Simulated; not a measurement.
# What DFT gives for LiNbGeO5

```
CELL_PARAMETERS angstrom
3.76310 4.03136 0.00000
3.76310 -4.03136 0.00000
3.67267 0.00000 -6.47822
ATOMIC_POSITIONS crystal
Ge 0.36030 0.63970 0.75000
Ge 0.63970 0.36030 0.25000
O 0.70180 0.69720 0.64740
O 0.30280 0.29820 0.85260
O 0.29820 0.30280 0.35260
O 0.69720 0.70180 0.14740
O 0.23980 0.76660 0.93590
O 0.23340 0.76020 0.56410
O 0.76020 0.23340 0.06410
O 0.76660 0.23980 0.43590
O 0.06880 0.93120 0.25000
O 0.93120 0.06880 0.75000
Li 0.29200 0.70800 0.25000
Li 0.70800 0.29200 0.75000
Nb 0.00000 0.00000 0.00000
Nb 0.00000 0.00000 0.50000
```

The numbers come from plane-wave PAW DFT: PBE, collinear spin, 420 eV, 4×4×3 Γ-centred k points, fermi-dirac occupations (width 0.1 eV). Nothing was relaxed.

The state carries no moments; the state need not be the lowest.

Question: Is the cell too large or too small?

Answer: The pressure is 10.8 GPa (compression positive), so with the atoms held at these fractions the cell would first expand; the forces are large, so a full relaxation may end otherwise. The principal stresses 9.8, 11.2, 11.5 GPa differ, so its shape would change too.

Question: Which element gives electrons and which takes them?

Answer: Bader charges in e: Li +0.90, Nb +2.86, Ge +2.44, O -1.25 to -1.21. In the mean Nb gives up most and O takes most.

Question: Metal or insulator? Give the gap.

Answer: The gap on the k mesh is 3.29 eV; the mesh may miss the band edges, so the true gap of this level can be smaller.

Question: Describe some of the short contacts.

Answer: Ge–O at 1.72 Å: least valence density 1.15 e/Å³ and ELF 0.47 there. O–Li at 1.80 Å: least valence density 0.30 e/Å³ and ELF 0.10 there, a closed-shell (ionic or weak) contact. O–Nb at 1.94 Å: least valence density 0.95 e/Å³ and ELF 0.26 there. These are pseudo-fields; inside the PAW spheres they differ from the all-electron ones.

Question: Which atom feels the largest force, and which way?

Answer: The largest is on O7 (and as large on other atoms): 1.16 eV/Å, components (0.54, -0.29, -0.98). It makes 159° with the line to a nearest neighbour, Ge1 at 1.72 Å, pointing away from it.

Question: Is it stable against the elements?

Answer: -2.18 eV an atom against the elements' usual phases (free molecules for gases, crystals otherwise, with no correction for O₂ or N₂), so it is bound against them; other compounds may still compete. Relaxing would lower it.

Question: Which orbitals make up the band edges?

Answer: Within 0.7 eV of the edges, the states project mainly on O p (98 %) below the gap and on Nb d (71 %) and O p (19 %) above it.

Origin: a known structure type with other elements, at an estimated volume, so it need not be a known compound. Caveats: an odd or shifted mesh can miss the band edges, so this level's true gap may be smaller.

The run behind this (16 atoms in its input) needed 1.9 min of wall time on 2 threads (processor not recorded). The program was a development build.
